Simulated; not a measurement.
An added N started as a split pair with a Zn atom in wurtzite ZnO, 97 atoms, charge −1

All numbers come from an electronic-structure code (PAW, plane waves, no spin–orbit coupling) at the single k point (¼, ¼, ¼) without its symmetry partners. The atoms were relaxed with PBEsol in a fixed cell; other functionals are single points on those atoms unless said otherwise. The valence top and gap of the host come from its small cell on a dense mesh, with the band extrema sought between the mesh points, lined up by the mean potential, PBEsol gap 0.70 eV, HSE06 gap 2.53 eV. The charge correction uses an assumed dielectric constant of 8.3.

Cell: a = 9.690 Å, b = 11.189 Å, c = 10.429 Å, α = 90.00°, β = 90.00°, γ = 90.00°.

Nearest atoms after relaxation, from the placed atom (for vacancies from the middle of the vacant sites): O at 1.48 Å, Zn at 1.89 Å, Zn at 1.89 Å, Zn at 2.20 Å, Zn at 2.48 Å, O at 2.80 Å, O at 2.82 Å, Zn at 2.93 Å.

Chemical potentials μ are those of reference phases of the elements at zero temperature by the same functional (the usual solids, diamond for C, grey Sn, and the molecules H2, N2, O2, F2, Cl2, Br2 and S8).

```
functional  E(defect) − E(host) − Σ nμ + q·E_VBM (eV)  monopole (eV)  alignment (eV)  formation energy at E_F = VBM (eV)  moment (μB)             wall time, shared host
    PBEsol                                       5.97           0.24           -0.03                                6.18  0 (no spin)  12 s on NVIDIA GB200 (relaxation)
     HSE06                                       7.78           0.24           -0.02                                8.00  0 (no spin)               38 s on NVIDIA GB200
```

HSE06 one-electron levels near the gap (the ten most localised at most), from the host's valence top, not corrected for the charge's images:

```csv
level (eV),spin,filling,atoms sharing it,element of the atom with most weight
-0.29,both,2.00,59.4,spread
-0.16,both,2.00,68.6,spread
-0.08,both,2.00,73.0,spread
1.82,both,2.00,4.4,N
2.07,both,2.00,3.5,N
```

The charge may sit partly in a band of the host, at the cell's one k point and not at the band edge; then the formation energy is too high and the charge correction doesn't apply as it stands.

The runs had no spin polarisation though PBEsol leaves holes or close levels at the Fermi level; a state of higher spin may be lower.

All elements are taken at their own reference at once; growth conditions shift these energies, within the limits that competing phases set.

One k point and a cell of this size can leave errors of several tenths of an eV in such numbers.
